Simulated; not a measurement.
**Mg3V2O8: Coordination and ¹⁷O quadrupole coupling**

Cell: a computed structure from the Materials Project (it need not be an observed phase), ions relaxed with PBE at fixed cell.

Space group R-3m:H (No. 166); a = 5.9951, c = 13.7318 Å, γ = 120.00°.

| site | Wyckoff | site symmetry | x | y | z |
| --- | --- | --- | --- | --- | --- |
| Mg | 9e | .2/m | 0.1667 | 0.3333 | 0.3333 |
| V | 6c | 3m | 0.0000 | 0.0000 | 0.8760 |
| O6 | 18h | .m | 0.8215 | 0.1785 | 0.4161 |
| O7 | 6c | 3m | 0.0000 | 0.0000 | 0.7443 |

One atom of each set is listed; the run and its k-mesh use a cell of 13 atoms with edges of 5.74, 5.74, 5.74 Å.

Computed with an electronic-structure code: DFT, r2SCAN, plane waves and PAW, scalar-relativistic, 500 eV cutoff, Γ-centred 5×5×5 k-points, Fermi–Dirac smearing 0.02 eV.

Q(¹⁷O) = -25.58 mb.

Task: Order the O environments from the weakest to the strongest quadrupole coupling.
A. O7: 1 V at 1.81 Å, 3 Mg at 2.03 Å
B. O6: 1 V at 1.70 Å, 2 Mg at 2.12 Å

Result: B (1.87 MHz, η = 0.09), A (2.56 MHz, η = 0.00).

An axis of threefold or higher order runs through O7, so V_zz lies along it and η is zero. At O6 V_zz points along its shortest bond, to V (within 2°). Like point charges on the first shell alone (each adding as 1/d³) would put O6 above O7: the covalent part of each bond and the atoms beyond the first shell count as well.

The largest force is 0.3 eV/Å, so the atoms aren't at the calculated equilibrium and relaxing them would move these values.

The run behind this (13 atoms in its input) took 39 s of wall time on one thread of Arm Neoverse V2. Launch command: `dft run input.yaml --threads 1 --pin off --max-ram 2560MiB --backend cpu --events-out ev --progress --plain --runs-dir out`. The host was shared with other jobs. The program was a development build.
